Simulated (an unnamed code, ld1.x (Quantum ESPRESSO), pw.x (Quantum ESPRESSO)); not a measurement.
Equation-of-state test of one TM potential (Mg (Z = 12))

```
Element                 : magnesium
Generator               : ld1.x (Quantum ESPRESSO) 7.5
Type                    : norm-conserving Troullier–Martins (Kleinman–Bylander form)
Functional              : PBE
Relativity              : scalar-relativistic
Frozen core             : [Ne]
Valence charge          : 2
Reference configuration : 3s2 3p0
Partial waves           : 3s (bound): rc 2.45 bohr; 3p (bound, empty): rc 2.50 bohr; 3d channel at 0.05 Ry: rc 1.95 bohr
Local potential         : the d channel
Core correction         : none
```

Crystal test: fcc Mg in pw.x 7.5, no spin, 13³ k-points, Fermi–Dirac smearing 0.01 Ry, cutoffs 35/140 Ry. The reference is all-electron LAPW (unnamed code) with the same functional, mesh and smearing; V0 and B0 come from Birch–Murnaghan fits to the pressures at five volumes. Errors are pseudo minus all-electron; Δ is the rms difference of the E(V) curves that follow from these fits, minima aligned, over ±6 % about the mean V0. Mesh and smearing are coarse, so the numbers serve the comparison and aren't converged zero-temperature values; the lattice is a test structure that the element need not adopt.

| V (Å³/atom) | P all-electron (GPa) | P pseudo (GPa) |
| --- | --- | --- |
| 22.038 | 1.91 | 2.36 |
| 22.618 | 0.86 | 1.30 |
| 23.198 | -0.07 | 0.36 |
| 23.778 | -0.88 | -0.47 |
| 24.358 | -1.60 | -1.20 |

All-electron: a0 = 4.524 Å (V0 = 23.15 Å³/atom), B0 = 35.0 GPa.

Pseudopotential: mean pressure error (GPa): +0.43; a0 (Å): 4.543; a0 error (%): +0.41; B0 error (%): -3.3; Δ (meV/atom): 2.1.

Q: At the middle volume, how do free energy and pressure move when the wave cutoff is lowered (ecutrho kept at four times it)?

A:

```
cutoff (Ry)  shift of F (meV/atom)  shift of P (GPa)
         16                   +5.2             -0.05
         21                   +1.4             -0.03
         28                   +0.3             +0.01
```

The run at the middle volume (84 k-points, 7 iterations) took about 6.9 s on one core of a shared host (Intel(R) Xeon(R) Processor @ 2.60GHz, 24 threads, 32 GiB, load 12).
